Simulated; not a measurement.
**Si: LDA, GGA and meta-GGA on one cell**

Aim: hold the geometry of Si and change the functional (LDA, PBEsol, r²SCAN), with LAPW and PAW, to see how pressure and electronic structure move. Some runs scale the volume too.

Program: an electronic-structure code. Level of theory: DFT, scalar-relativistic, functionals as named in each step. These are calculated values, not measurements.

1 further run of the same task is left out (set aside as unsound or not needed).

### Step 1. The structure to begin with

The structure is hexagonal, space group P6_3/mmc (No. 194). The conventional cell has a = 2.690 Å, b = 2.690 Å, c = 4.573 Å, α = 90.00°, β = 90.00°, γ = 120.00°. Around Si (site symmetry -6m2) lie 12 Si at 2.69 to 2.76 Å.

As a file:

```
CELL_PARAMETERS angstrom
2.68955 0.00000 0.00000
-1.34477 2.32922 0.00000
0.00000 0.00000 4.57256
ATOMIC_POSITIONS crystal
Si 0.33333 0.66667 0.25000
Si 0.66667 0.33333 0.75000
```

Atoms are numbered in the order of the input: Si1, Si2.

### Step 2. LDA, LAPW

input.yaml

```yaml
crystal:
  lattice:
    - [2.6895478028, 0.0, 0.0]
    - [-1.3447739014, 2.3292167219, 0.0]
    - [0.0, 0.0, 4.5725623953]
  atoms:
    - { symbol: Si, position: [0.3333333333, 0.6666666667, 0.25] }
    - { symbol: Si, position: [0.6666666667, 0.3333333333, 0.75] }
kpoints:
  mp_grid: { grid: [15, 15, 8] }
  band_path:
    path:
      - [0.0, 0.0, 0.0]
      - [0.5, 0.0, 0.0]
      - [0.3333333333, 0.3333333333, 0.0]
      - [0.0, 0.0, 0.0]
      - [0.0, 0.0, 0.5]
      - [0.5, 0.0, 0.5]
      - [0.3333333333, 0.3333333333, 0.5]
      - [0.0, 0.0, 0.5]
      - [0.5, 0.0, 0.5]
    npoints: 5
scf:
  occupations: { method: fermi_dirac, width: 0.05 }
hamiltonian:
  xc: lda
  pseudopotentials: { kind: all_electron, lapw: { basis_error: 0.001 } }
output:
  forces: true
  stress: true
  eigenvalues: true
```

Launch:

```
$ dft run input.yaml --threads 1 --pin off --max-ram 2048MiB --backend cpu --events-out ev --progress --plain --runs-dir out
```

### Step 3. LDA, PAW

input.yaml, as its differences from that of step 2:

```diff
@@ -26,3 +26,3 @@
   xc: lda
-  pseudopotentials: { kind: all_electron, lapw: { basis_error: 0.001 } }
+  pseudopotentials: { kind: paw }
 output:
@@ -31 +31,2 @@
   eigenvalues: true
+  efg: { contact_densities: true }
```

### Step 4. PBEsol, LAPW

input.yaml, as its differences from that of step 3:

```diff
@@ -25,4 +25,4 @@
 hamiltonian:
-  xc: lda
-  pseudopotentials: { kind: paw }
+  xc: pbesol
+  pseudopotentials: { kind: all_electron, lapw: { basis_error: 0.001 } }
 output:
@@ -31,2 +31 @@
   eigenvalues: true
-  efg: { contact_densities: true }
```

### Step 5. PBEsol, PAW

input.yaml, as its differences from that of step 4:

```diff
@@ -26,3 +26,3 @@
   xc: pbesol
-  pseudopotentials: { kind: all_electron, lapw: { basis_error: 0.001 } }
+  pseudopotentials: { kind: paw }
 output:
@@ -31 +31,2 @@
   eigenvalues: true
+  efg: { contact_densities: true }
```

### Step 6. PBEsol, LAPW, volume × 1.04

input.yaml

```yaml
crystal:
  lattice:
    - [2.7249406484, 0.0, 0.0]
    - [-1.3624703242, 2.3598678253, 0.0]
    - [0.0, 0.0, 4.6327345904]
  atoms:
    - { symbol: Si, position: [0.3333333333, 0.6666666667, 0.25] }
    - { symbol: Si, position: [0.6666666667, 0.3333333333, 0.75] }
kpoints:
  mp_grid: { grid: [15, 15, 8] }
scf:
  occupations: { method: fermi_dirac, width: 0.05 }
hamiltonian:
  xc: pbesol
  pseudopotentials: { kind: all_electron, lapw: { basis_error: 0.001 } }
output:
  forces: true
  stress: true
  eigenvalues: true
```

### Step 7. PBEsol, PAW, volume × 1.04

input.yaml, as its differences from that of step 6:

```diff
@@ -14,3 +14,3 @@
   xc: pbesol
-  pseudopotentials: { kind: all_electron, lapw: { basis_error: 0.001 } }
+  pseudopotentials: { kind: paw }
 output:
@@ -19 +19,2 @@
   eigenvalues: true
+  efg: { contact_densities: true }
```

### Step 8. r²SCAN, LAPW

input.yaml

```yaml
crystal:
  lattice:
    - [2.6895478028, 0.0, 0.0]
    - [-1.3447739014, 2.3292167219, 0.0]
    - [0.0, 0.0, 4.5725623953]
  atoms:
    - { symbol: Si, position: [0.3333333333, 0.6666666667, 0.25] }
    - { symbol: Si, position: [0.6666666667, 0.3333333333, 0.75] }
kpoints:
  mp_grid: { grid: [15, 15, 8] }
  band_path:
    path:
      - [0.0, 0.0, 0.0]
      - [0.5, 0.0, 0.0]
      - [0.3333333333, 0.3333333333, 0.0]
      - [0.0, 0.0, 0.0]
      - [0.0, 0.0, 0.5]
      - [0.5, 0.0, 0.5]
      - [0.3333333333, 0.3333333333, 0.5]
      - [0.0, 0.0, 0.5]
      - [0.5, 0.0, 0.5]
    npoints: 5
scf:
  occupations: { method: fermi_dirac, width: 0.05 }
hamiltonian:
  xc: r2scan
  pseudopotentials: { kind: all_electron, lapw: { basis_error: 0.001 } }
output:
  forces: true
  stress: true
  eigenvalues: true
```

### Step 9. r²SCAN, PAW

input.yaml, as its differences from that of step 8:

```diff
@@ -26,3 +26,3 @@
   xc: r2scan
-  pseudopotentials: { kind: all_electron, lapw: { basis_error: 0.001 } }
+  pseudopotentials: { kind: paw }
 output:
@@ -31 +31,2 @@
   eigenvalues: true
+  efg: { contact_densities: true }
```

(Steps that only read results are left out.)

Q: Predict the outcome of this session. Wanted: pressure, r²SCAN; pressure, LDA; pressure, PBEsol; pressure, PBEsol, LAPW, volume × 1.04.

As calculated:

```
                             quantity      value
              pressure, r²SCAN (LAPW)  -3.92 GPa
                 pressure, LDA (LAPW)  -3.31 GPa
              pressure, PBEsol (LAPW)  -2.46 GPa
pressure, PBEsol, LAPW, volume × 1.04  -5.41 GPa
```

At the same cell the pressure rises in the order r²SCAN (-3.9 GPa) < LDA (-3.3 GPa) < PBEsol (-2.5 GPa) (LAPW): the lower it is, the smaller the cell that the functional wants. Over the pairs set side by side here (LDA, PBEsol, PBEsol, r²SCAN), PAW stays within 0.05 GPa of LAPW.

Timing: 8 timed runs behind this (inputs of 2 atoms) took 1.6 to 6 s of wall time each (median 3.8 s), on one thread (processor not recorded). The program was a development build.
